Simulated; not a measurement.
Method: DFT PBE, scalar-relativistic, plane waves, PAW. Settings: cutoff 420 eV, Γ-centred meshes spaced at most about 0.3 Å⁻¹ (2π included), Gaussian smearing. No spin polarisation in the final relaxations.

All energies are static (0 K, no zero-point motion).

Two forms of SnPb2Se3 were relaxed alike.

A.

Space group Cmcm (No. 63). a = 12.978 Å, b = 12.322 Å, c = 4.423 Å, α = 90.00°, β = 90.00°, γ = 90.00°
| atom | site | symmetry | x | y | z |
| --- | --- | --- | --- | --- | --- |
| Sn | 4c | m2m | 0.5000 | 0.3671 | 0.2500 |
| Pb | 8g | ..m | 0.6687 | 0.8668 | 0.2500 |
| Se | 8g | ..m | 0.1630 | 0.1371 | 0.2500 |
| Se | 4c | m2m | 0.5000 | 0.1436 | 0.2500 |

B.

Space group P-3m1 (No. 164). a = 4.361 Å, b = 4.361 Å, c = 10.688 Å, α = 90.00°, β = 90.00°, γ = 120.00°
```tsv
atom	site	symmetry	x	y	z
Sn	1b	-3m.	0.0000	0.0000	0.5000
Pb	2d	3m.	0.6667	0.3333	0.8306
Se	1a	-3m.	0.0000	0.0000	0.0000
Se	2d	3m.	0.6667	0.3333	0.3399
```

Task: Which is lower in energy, and by how much?

Result: B is lower, by 36 meV/atom. A has space group Cmcm (No. 63), 29.5 Å³/atom and a gap of 0.83 eV on its mesh; B has Sn and Pb ordered on rock salt sites, space group P-3m1 (No. 164), 29.3 Å³/atom and a gap of 0.12 eV. Counting Se atoms around Pb and Sn (those within 1.25 times the shortest such distance or 1.15 times the sum of covalent radii; a plus sign parts nearer from farther groups), A has Sn 1+4, Pb 1+4 and B has Sn 6, Pb 6. In A, around Sn lie 1 Se at 2.75 Å and 4 Se at 3.06 Å; Pb is surrounded by 1 Se at 2.83 Å and 4 Se at 3.11 Å; Se on a site of symmetry m is surrounded by 1 Pb at 2.83 Å, 2 Sn at 3.06 Å and 2 Pb at 3.11 Å; 1 more site not described. In B, Sn has 6 Se at 3.04 Å; Pb is surrounded by 6 Se at 3.10–3.11 Å; around Se on a site of symmetry -3m lie 6 Pb at 3.10 Å; 1 more site not described. Both come from invented guesses.

Weakly bound directions are ill-defined at this level, which has no dispersion term (Cmcm), and this can change margins and order among such cells. Spin–orbit coupling, which can matter for Pb, is left out. Kohn–Sham gaps at this level usually fall short of measured ones. The missing spin–orbit coupling can work the other way here. Cells relaxed within their symmetry can be saddle points.

Of two of the runs behind this (PBE cell relaxation; inputs of 6 to 12 atoms), the shorter took 3 min of wall time and the longer 4.5 min, on one thread of Intel Xeon Platinum 8375C (Ice Lake). Launch command: `dft run input.yaml --threads 1 --pin off --max-ram 2560MiB --backend cpu --events-out ev --progress --plain --runs-dir out`. The hosts were shared with other jobs. The program was a development build.
